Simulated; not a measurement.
**Lattice vibrations of BeCl₂ at Γ at 10.4 GPa**

Computed with an electronic-structure code, DFT PBEsol, scalar-relativistic, plane waves, PAW. Plane waves to 420 eV; Γ-centred k mesh 8×8×8; fixed occupations. No spin polarisation. Phonons by linear response, acoustic sum rule imposed.

The cell is fixed (symmetry leaves no force on the atoms) and stands under 10.4 GPa:
```yaml
crystal:
  lattice:
    - [0.00000, 2.84520, 2.84520]
    - [2.84520, 0.00000, 2.84520]
    - [2.84520, 2.84520, 0.00000]
  atoms:
    - { symbol: Be, position: [0.00000, 0.00000, 0.00000] }
    - { symbol: Cl, position: [0.25000, 0.25000, 0.25000] }
    - { symbol: Cl, position: [0.75000, 0.75000, 0.75000] }
```

Its imaginary modes show that this cell, the ideal cubic fluorite prototype, isn't a minimum of the energy.

Optical modes at Γ (transverse, no macroscopic field); i marks an imaginary frequency:
```json
{"frequency (cm⁻¹)": "250i", "degeneracy": "3", "IR intensity of the level ((D/Å)²/amu)": "70.30"}
{"frequency (cm⁻¹)": "247", "degeneracy": "3", "IR intensity of the level ((D/Å)²/amu)": "0.00"}
```

3 of the 6 optical modes are unstable, so the structure is a saddle point of the energy and would distort without enlarging its cell.

- Electronic dielectric constant ε∞ (principal values): 4.70
- Refractive index √ε∞, mean: 2.17
- Kohn–Sham gap on the mesh: 1.45 eV

Born effective charges (e):
```json
{"atom": "Be (atom 1)", "Z*xx": "2.85", "Z*yy": "2.85", "Z*zz": "2.85", "mean": "2.85"}
{"atom": "Cl (atom 2)", "Z*xx": "-1.42", "Z*yy": "-1.42", "Z*zz": "-1.42", "mean": "-1.42"}
```

The PBEsol phonon run behind this took 72 s of wall time on one thread (processor not recorded). Command: `dft run input.yaml --threads 1 --pin off --max-ram 1228MiB --backend cpu --events-out ev --progress --plain --runs-dir out`. The program was a development build.
